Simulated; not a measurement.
The following input was run with an electronic-structure code.

```yaml
crystal:
  lattice:
    - [3.1465176605, 0.0, 0.0]
    - [-1.5732588302, 2.7249642274, 0.0]
    - [0.0, 0.0, 32.0]
  atoms:
    - { symbol: Mo, position: [0.0, 0.0, 0.5056750048] }
    - { symbol: S, position: [0.3333333333, 0.6666666667, 0.5519165772] }
    - { symbol: Te, position: [0.6666666667, 0.3333333333, 0.442408418] }
  periodic: [true, true, false]
basis:
  ecutwfc: 420
kpoints:
  mp_grid: { grid: [12, 12, 1] }
  band_path:
    path:
      - [0, 0, 0]
      - [0.5, 0, 0]
      - [0.3333333333333, 0.3333333333333, 0]
      - [0, 0, 0]
    npoints: 8
hamiltonian:
  xc: pbe
  dispersion: d3bj
scf:
  occupations: { method: gaussian, width: 0.02 }
output:
  forces: true
  stress: true
  eigenvalues: true
  write_density: true
  write_potential: true
  elf: true
  volumetric_format: npy
relax:
  adjacent_minimum: "off"
  f_tol: 0.01
  max_steps: 40
```

Launched with
```bash
dft run input.yaml --threads 2 --pin off --max-ram 6144MiB --backend cpu --events-out ev --progress --plain --runs-dir out
```

All numbers below come from DFT PBE+D3(BJ), scalar-relativistic, plane waves, PAW.

Part of what the program printed, abridged:

```
Warning: output.stress: scf.convergence.dr2_threshold = 1e-7 eV (the SCF's general default) is looser than the 3e-10 eV advised for a printed stress (1e-10 eV for each atom of the cell: 3). ...
Pseudopotentials: kind: paw
Pseudopotential: Mo, paw, valence charge 14, recommended cutoff 420 eV (normal)
Pseudopotential: S, paw, valence charge 6, recommended cutoff 420 eV (normal)
Pseudopotential: Te, paw, valence charge 16, recommended cutoff 420 eV (normal)
Functional definition: PBE
Crystal: 3 atoms, lattice volume = 274.373 Å³
Basis set: ecut = 420 eV, 5315 PW (Γ), exchange–correlation on 48×48×432 points (8 copies of the dense FFT grid, shifted against one another)
Bands: 22, of which v1, the nominal top of the filled ones, is band 18 counted from 1 (17 counted from 0)
Symmetry: 6 space group operations
Space group: P3m1 (ITA 156), of the structure as read, at distance tolerance 6.5e-5 Å
k-points: 19 of 144 (time reversal used)
Initial density: superposition of atomic densities (neutral atoms: chi_scale 0, normalization atom), corrected by the library's trained network
Initial wavefunctions: pseudopotential atomic-orbital guess
Functional: x = pbe(κ = 0.804, μ = 0.21951497), c = pbe(β = 0.06672455)
SCF iter   1: F=—  HF=-12840.004285 eV  |F-HF|=—  |Δ(HF+E_count)|=         —  Δρ=2.83e-3  dr2=6.45e-2  ethr=1.77e-3  ⟨swp⟩=17.3  Hψ=3966  notcnv=0
SCF iter   2: F=—  HF=-12840.017291 eV  |F-HF|=—  |Δ(HF+E_count)|=   1.30e-2  Δρ=2.65e-3  dr2=2.62e-1  ethr=1.79e-4  ⟨swp⟩=4.8  Hψ=1051  notcnv=0  recentre
SCF iter   3: F=—  HF=-12840.000505 eV  |F-HF|=—  |Δ(HF+E_count)|=   1.68e-2  Δρ=1.85e-3  dr2=1.90e-2  ethr=1.79e-4  ⟨swp⟩=3.7  Hψ=702  notcnv=0
SCF iter   4: F=—  HF=-12840.000284 eV  |F-HF|=—  |Δ(HF+E_count)|=   2.21e-4  Δρ=9.46e-4  dr2=2.42e-3  ethr=5.28e-5  ⟨swp⟩=2.7  Hψ=657  notcnv=0
SCF iter   5: F=—  HF=-12840.001017 eV  |F-HF|=—  |Δ(HF+E_count)|=   7.33e-4  Δρ=2.46e-4  dr2=1.96e-4  ethr=6.72e-6  ⟨swp⟩=4.1  Hψ=1023  notcnv=0
SCF iter   6: F=—  HF=-12840.000993 eV  |F-HF|=—  |Δ(HF+E_count)|=   2.45e-5  Δρ=1.01e-4  dr2=6.79e-5  ethr=5.44e-7  ⟨swp⟩=3.2  Hψ=953  notcnv=0
SCF iter   7: F=—  HF=-12840.001005 eV  |F-HF|=—  |Δ(HF+E_count)|=   1.27e-5  Δρ=8.17e-5  dr2=3.35e-5  ethr=1.89e-7  ⟨swp⟩=3.1  Hψ=901  notcnv=0
SCF iter   8: F=-12840.000996 eV  HF=-12840.000997 eV  |F-HF|=1.11e-6  |Δ(HF+E_count)|=   8.64e-6  Δρ=1.55e-5  dr2=1.98e-6  ethr=6.94e-9  ⟨swp⟩=20.7  Hψ=5696  notcnv=0
SCF iter   9: F=-12840.000997 eV  HF=-12840.000997 eV  |F-HF|=6.07e-8  |Δ(HF+E_count)|=   3.36e-8  Δρ=5.71e-6  dr2=2.28e-7  ethr=5.49e-9  ⟨swp⟩=15.0  Hψ=4398  notcnv=0
SCF iter  10: F=-12840.000997 eV  HF=-12840.000997 eV  |F-HF|=5.96e-9  |Δ(HF+E_count)|=   6.81e-8  Δρ=1.41e-6  dr2=1.64e-8  ethr=6.34e-10  ⟨swp⟩=13.6  Hψ=4130  notcnv=0
SCF iter  11: F=-12840.000997 eV  HF=-12840.000997 eV  |F-HF|=3.86e-10  |Δ(HF+E_count)|=   5.32e-9  Δρ=3.46e-7  dr2=9.35e-10  ethr=4.56e-11  ⟨swp⟩=11.2  Hψ=3407  notcnv=0
SCF iter  12: F=-12840.000997 eV  HF=-12840.000997 eV  |F-HF|=5.82e-11  |Δ(HF+E_count)|=  2.60e-10  Δρ=7.98e-8  dr2=5.71e-11  ethr=2.60e-12  ⟨swp⟩=9.5  Hψ=3043  notcnv=0
SCF 1 converged in 12 iterations: F = -12840.000997 eV  dr2 = 5.71e-11
relax step   1: F+E_penalty+E_count = -12840.00099672 eV  Δ(F+E_penalty+E_count) = +0.000e0 eV  max|allowed force component| = 1.080e0 eV/Å  Δτ_max = 0.0000 Å  (12 SCF iters, dr2 threshold 2.50e-6 eV, accepted)
Initial density: handed on by an earlier stage of this run
Initial wavefunctions: those handed on with the density
SCF iter   1: F=—  HF=-12839.994630 eV  |F-HF|=—  |Δ(HF+E_count)|=         —  Δρ=4.87e-3  dr2=1.42e-1  ethr=4.31e-4  ⟨swp⟩=2.0  Hψ=2510  notcnv=0
SCF iter   2: F=—  HF=-12839.999157 eV  |F-HF|=—  |Δ(HF+E_count)|=   4.53e-3  Δρ=4.57e-3  dr2=2.03e-1  ethr=3.96e-4  ⟨swp⟩=4.2  Hψ=901  notcnv=0
SCF iter   3: F=—  HF=-12839.978755 eV  |F-HF|=—  |Δ(HF+E_count)|=   2.04e-2  Δρ=9.45e-4  dr2=1.11e-2  ethr=3.96e-4  ⟨swp⟩=2.4  Hψ=676  notcnv=0
SCF iter   4: F=—  HF=-12839.978501 eV  |F-HF|=—  |Δ(HF+E_count)|=   2.54e-4  Δρ=2.38e-4  dr2=9.92e-4  ethr=3.09e-5  ⟨swp⟩=2.9  Hψ=734  notcnv=0
SCF iter   5: F=—  HF=-12839.978534 eV  |F-HF|=—  |Δ(HF+E_count)|=   3.35e-5  Δρ=8.45e-5  dr2=1.66e-4  ethr=2.75e-6  ⟨swp⟩=3.3  Hψ=750  notcnv=0
SCF iter   6: F=-12839.978516 eV  HF=-12839.978533 eV  |F-HF|=1.63e-5  |Δ(HF+E_count)|=   1.87e-6  Δρ=3.27e-5  dr2=1.93e-5  ethr=2.03e-7  ⟨swp⟩=21.0  Hψ=5691  notcnv=0
SCF 2 converged in 6 iterations: F = -12839.978516 eV  dr2 = 1.93e-5
relax step   2: F+E_penalty+E_count = -12839.97851626 eV  Δ(F+E_penalty+E_count) = +2.248e-2 eV  max|allowed force component| = 9.451e-1 eV/Å  Δτ_max = 0.1538 Å  (6 SCF iters, dr2 threshold 7.29e-5 eV, rejected (line search))
SCF iter   1: F=—  HF=-12840.059476 eV  |F-HF|=—  |Δ(HF+E_count)|=         —  Δρ=2.44e-3  dr2=2.86e-2  ethr=1.20e-3  ⟨swp⟩=4.8  Hψ=1306  notcnv=0
SCF iter   2: F=—  HF=-12840.056497 eV  |F-HF|=—  |Δ(HF+E_count)|=   2.98e-3  Δρ=1.87e-3  dr2=2.82e-2  ethr=7.94e-5  ⟨swp⟩=4.6  Hψ=1086  notcnv=0
SCF iter   3: F=—  HF=-12840.053417 eV  |F-HF|=—  |Δ(HF+E_count)|=   3.08e-3  Δρ=9.60e-4  dr2=2.71e-3  ethr=7.82e-5  ⟨swp⟩=3.0  Hψ=653  notcnv=0
SCF iter   4: F=—  HF=-12840.053619 eV  |F-HF|=—  |Δ(HF+E_count)|=   2.02e-4  Δρ=4.63e-4  dr2=5.01e-3  ethr=7.52e-6  ⟨swp⟩=3.8  Hψ=956  notcnv=0
SCF iter   5: F=—  HF=-12840.053298 eV  |F-HF|=—  |Δ(HF+E_count)|=   3.22e-4  Δρ=1.38e-4  dr2=2.83e-5  ethr=7.52e-6  ⟨swp⟩=2.7  Hψ=589  notcnv=0
SCF iter   6: F=—  HF=-12840.053265 eV  |F-HF|=—  |Δ(HF+E_count)|=   3.24e-5  Δρ=4.48e-5  dr2=5.23e-6  ethr=7.85e-8  ⟨swp⟩=4.3  Hψ=1058  notcnv=0
SCF iter   7: F=—  HF=-12840.053266 eV  |F-HF|=—  |Δ(HF+E_count)|=   2.79e-7  Δρ=8.54e-6  dr2=4.83e-7  ethr=1.45e-8  ⟨swp⟩=3.2  Hψ=744  notcnv=0
SCF iter   8: F=-12840.053266 eV  HF=-12840.053266 eV  |F-HF|=2.09e-8  |Δ(HF+E_count)|=   1.34e-7  Δρ=2.55e-6  dr2=3.65e-8  ethr=2.78e-10  ⟨swp⟩=19.7  Hψ=4681  notcnv=0
SCF iter   9: F=-12840.053266 eV  HF=-12840.053266 eV  |F-HF|=4.00e-9  |Δ(HF+E_count)|=   2.69e-8  Δρ=7.93e-7  dr2=1.59e-9  ethr=1.01e-10  ⟨swp⟩=11.3  Hψ=3399  notcnv=0
SCF 3 converged in 9 iterations: F = -12840.053266 eV  dr2 = 1.59e-9
relax step   3: F+E_penalty+E_count = -12840.05326577 eV  Δ(F+E_penalty+E_count) = -5.227e-2 eV  max|allowed force component| = 2.562e-1 eV/Å  Δτ_max = 0.0672 Å  (9 SCF iters, accepted)
SCF iter   1: F=—  HF=-12840.054844 eV  |F-HF|=—  |Δ(HF+E_count)|=         —  Δρ=2.53e-4  dr2=4.46e-4  ethr=5.11e-6  ⟨swp⟩=4.4  Hψ=1257  notcnv=0
SCF iter   2: F=—  HF=-12840.054886 eV  |F-HF|=—  |Δ(HF+E_count)|=   4.13e-5  Δρ=2.02e-4  dr2=1.57e-3  ethr=1.24e-6  ⟨swp⟩=3.1  Hψ=871  notcnv=0
SCF iter   3: F=—  HF=-12840.054796 eV  |F-HF|=—  |Δ(HF+E_count)|=   8.97e-5  Δρ=1.19e-4  dr2=2.11e-4  ethr=1.24e-6  ⟨swp⟩=2.9  Hψ=579  notcnv=0
SCF iter   4: F=—  HF=-12840.054787 eV  |F-HF|=—  |Δ(HF+E_count)|=   8.40e-6  Δρ=8.05e-5  dr2=4.85e-5  ethr=5.85e-7  ⟨swp⟩=2.7  Hψ=564  notcnv=0
SCF iter   5: F=-12840.054782 eV  HF=-12840.054783 eV  |F-HF|=9.04e-7  |Δ(HF+E_count)|=   4.60e-6  Δρ=2.66e-5  dr2=1.63e-6  ethr=1.14e-8  ⟨swp⟩=20.1  Hψ=5386  notcnv=0
SCF 4 converged in 5 iterations: F = -12840.054782 eV  dr2 = 1.63e-6
relax step   4: F+E_penalty+E_count = -12840.05478189 eV  Δ(F+E_penalty+E_count) = -1.516e-3 eV  max|allowed force component| = 5.079e-2 eV/Å  Δτ_max = 0.0066 Å  (5 SCF iters, dr2 threshold 4.10e-6 eV, accepted)
SCF iter   1: F=—  HF=-12840.054873 eV  |F-HF|=—  |Δ(HF+E_count)|=         —  Δρ=7.91e-5  dr2=3.42e-5  ethr=7.59e-7  ⟨swp⟩=2.1  Hψ=962  notcnv=0
SCF iter   2: F=—  HF=-12840.054852 eV  |F-HF|=—  |Δ(HF+E_count)|=   2.08e-5  Δρ=5.95e-5  dr2=1.02e-4  ethr=9.50e-8  ⟨swp⟩=3.7  Hψ=821  notcnv=0
SCF iter   3: F=—  HF=-12840.054846 eV  |F-HF|=—  |Δ(HF+E_count)|=   6.01e-6  Δρ=3.63e-5  dr2=1.74e-5  ethr=9.50e-8  ⟨swp⟩=2.6  Hψ=625  notcnv=0
SCF iter   4: F=—  HF=-12840.054846 eV  |F-HF|=—  |Δ(HF+E_count)|=   3.49e-7  Δρ=2.73e-5  dr2=5.70e-6  ethr=4.83e-8  ⟨swp⟩=2.5  Hψ=525  notcnv=0
SCF iter   5: F=—  HF=-12840.054845 eV  |F-HF|=—  |Δ(HF+E_count)|=   5.11e-7  Δρ=8.70e-6  dr2=4.75e-7  ethr=1.58e-8  ⟨swp⟩=1.8  Hψ=460  notcnv=0
SCF iter   6: F=-12840.054845 eV  HF=-12840.054845 eV  |F-HF|=4.29e-8  |Δ(HF+E_count)|=   4.66e-8  Δρ=2.87e-6  dr2=5.74e-8  ethr=4.48e-10  ⟨swp⟩=15.3  Hψ=4771  notcnv=0
SCF 5 converged in 6 iterations: F = -12840.054845 eV  dr2 = 5.74e-8
relax step   5: F+E_penalty+E_count = -12840.05484533 eV  Δ(F+E_penalty+E_count) = -6.344e-5 eV  max|allowed force component| = 7.692e-4 eV/Å  Δτ_max = 0.0016 Å  (6 SCF iters, dr2 threshold 1.61e-7 eV, accepted)
SCF iter   1: F=—  HF=-12840.054863 eV  |F-HF|=—  |Δ(HF+E_count)|=         —  Δρ=3.00e-6  dr2=6.15e-8  ethr=1.70e-10  ⟨swp⟩=1.0  Hψ=1292  notcnv=0
SCF iter   2: F=-12840.054845 eV  HF=-12840.054845 eV  |F-HF|=6.31e-8  |Δ(HF+E_count)|=   1.80e-5  Δρ=2.91e-6  dr2=7.22e-8  ethr=1.70e-10  ⟨swp⟩=16.1  Hψ=4122  notcnv=0
SCF 6 converged in 2 iterations: F = -12840.054845 eV  dr2 = 7.22e-8
relax step   6: F+E_penalty+E_count = -12840.05484531 eV  Δ(F+E_penalty+E_count) = +1.800e-8 eV  max|allowed force component| = 7.283e-4 eV/Å  Δτ_max = 0.0000 Å  (2 SCF iters, accepted)
WARN: The input density's exchange-correlation potential varies sharply where the density is thin. Do not read a vacuum level from v_tot or v_xc, or from such a field of the output density. On a cell that repeats whose density bears no net charge and no dipole along the vacuum's axis use v_es (v_loc + v_h of the components); under efield.dipole_correction with no amplitude use v_es + v_field, which holds any external_charges[].barrier, or the levels of the report's work_function block, which leave it out; under a non-zero efield.amplitude the vacuum is tilted and has no level; on a cell that repeats and bears such a dipole with no correction it is tilted too, and efield.dipole_correction wit ...
SCF converged after 2 iterations
Free energy (F): -12840.054845 eV
Harris-Foulkes:  -12840.054845 eV  (|F-HF|=6.31e-8)
Internal energy: -12840.054845 eV  (E = F + TS)
E sigma→0 (E₀):  -12840.054845 eV
Fermi energy:    -4.585921 eV
--- Per-component energies (eV) ---
  E_band       = -971.246744
  E_kinetic    = 734.168945
  E_local      = -88464.112996  (includes V_loc(G=0)·N_el)
  E_nonlocal   = -138.220823
  E_hartree    = 43924.909700
  E_xc         = -407.056937
  E_vxc        = -423.551427  (∫ρ·V_xc dr)
  E_paw        = -8464.378847  (= ΣΔE_a)
  E_vpaw       = -529.319766  (= ΣTr[D̂ρ^β])
  E_aug_tail   = -0.000132  (compensation charges beyond the density's cutoff)
  E_ewald      = 39975.818626
  E_disp       = -1.182382  (pairwise vdW)
  E_smearing   =  0.000000  (= −TS)
--- Forces (eV/Å), atoms counted from 1 ---
  atom   1  Mo     0.00000000     0.00000000    -0.00038328
  atom   2  S      0.00000000     0.00000000     0.00071036
  atom   3  Te     0.00000000     0.00000000    -0.00038103
--- 2D stress c σ (N/m, compression-positive) ---
        6.240452       0.000000       0.000000
        0.000000       6.240452       0.000000
        0.000000       0.000000       0.000000
  P = ½ c Tr σ = 6.2405 N/m
--- Band table (eV; the first three rows and the last of 19) ---
  k-point 0: bands = ["-65.7760", "-42.0885", "-42.0885", "-41.9995", "-41.9818", "-41.9818", "-39.9815", "-39.6871", "-39.6871", "-19.2604", "-18.4153", "-10.9150", "-8.6246", "-7.4613", "-7.4613", "-5.5678", "-4.9664", "-4.9664", "-2.6295 (-2.6295°)", "-2.6295 (-2.6295°)", "-1.6110", "-0.3049"]
  k-point 1: bands = ["-65.7732", "-42.0890", "-42.0836", "-41.9969", "-41.9846", "-41.9825", "-39.9751", "-39.7148", "-39.6934", "-19.1290", "-18.3395", "-10.7649", "-8.7539", "-7.4808", "-7.4148", "-5.6326", "-5.1571", "-5.0807", "-2.8957", "-2.5542 (-2.5542°)", "-1.4672", "-0.8628"]
  k-point 2: bands = ["-65.7653", "-42.0908", "-42.0700", "-41.9920", "-41.9892", "-41.9843", "-39.9577", "-39.7899", "-39.7105", "-18.7509", "-18.1137", "-10.3493", "-9.0993", "-7.5057", "-7.3494", "-6.3181", "-5.4027", "-5.2313", "-3.5526", "-2.5250", "-1.9462", "-0.9784"]
  k-point 18: bands = ["-65.7278", "-42.0549", "-42.0477", "-42.0102", "-42.0084", "-41.9564", "-39.9736", "-39.9593", "-39.8744", "-17.0827", "-15.0861", "-10.2863", "-10.2217", "-10.0425", "-8.6301", "-8.1109", "-7.8144", "-5.0218", "-3.9517", "-3.3048", "-1.2732", "-1.0972"]
  ° read free of the cell's end (the report's vacuum.weakly_bound_levels)
--- Relaxed structure (6 steps of the walk, 5 accepted, 0 SCFs on fresh bases) ---
  F+E_penalty+E_count = -12840.05484531 eV   max|allowed force component| = 7.283e-4 eV/Å
  cell:  # Å, volume = 274.3727 Å³
    - [3.14651766, 0.0, 0.0]
    - [-1.57325883, 2.72496422, 0.0]
    - [0.0, 0.0, 32.0]
  atoms:
    - { symbol: Mo, position: [0.0, 0.0, 0.50567989] }
    - { symbol: S, position: [0.33333333, 0.66666666, 0.55380389] }
    - { symbol: Te, position: [0.66666666, 0.33333333, 0.44051621] }
```

The relaxation met its thresholds.

Cost: the PBE+D3(BJ) relaxation behind this (3 atoms in its input) took 17 s of wall time on 2 threads (processor not recorded). The program was a development build.
